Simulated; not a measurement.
Computed properties of Cs3Bi

```
Bi Cs
1.0
     0.00000    4.75354    4.75354
     4.75354    0.00000    4.75354
     4.75354    4.75354    0.00000
Bi Cs
1 3
Direct
  0.00000 0.00000 0.00000
  0.50000 0.50000 0.50000
  0.25000 0.25000 0.25000
  0.75000 0.75000 0.75000
```

Atoms are numbered in the order listed.

The structure comes from a relaxation in the same program, started in the D03 type, and has space group Fm-3m. Whether it is a known phase or the ground state wasn't checked.

Spin–orbit coupling is left out, though it moves levels of the heavy atoms by tenths of an eV or more.

Methods: DFT, PBE, all-electron LAPW, scalar-relativistic; DFT, PBE, PAW with the program's default frozen-core files, scalar-relativistic.

For LAPW: a Γ-centred 7×7×7 k mesh, Fermi–Dirac smearing of 0.08 eV, basis error target 0.5 meV/atom, no spin polarisation. PAW takes a cutoff of 420 eV at this cell. The runs share mesh, smearing and spin set-up. Values come from LAPW unless marked.

```
Band gap                                                                                                               : 0.21 eV, indirect from X (0.5, 0, 0.5) to Γ (so small a gap may close at points that the mesh and path miss)
Smallest direct gap on the path                                                                                        : 0.55 eV
Löwdin charges (with 0.42 e of the cell spilling out of the atomic basis, so their sizes and signs hang on that basis) : Bi1 -1.57, Cs2 0.74, Cs3 0.63 e
Bader charges (from the PAW run)                                                                                       : Bi1 -1.76, Cs2 +0.63, Cs3 +0.57 e
Volume per atom                                                                                                        : 53.71 Å³
Pressure at this cell                                                                                                  : 0.02 GPa
```

Cost: of two timed runs behind this (inputs of 4 atoms), the shorter took 38 s of wall time and the longer 61 s, on one thread (processor not recorded). Launch command: `dft run input.yaml --threads 1 --pin off --max-ram 3072MiB --backend cpu --events-out ev --progress --plain --runs-dir out`. The program was a development build.
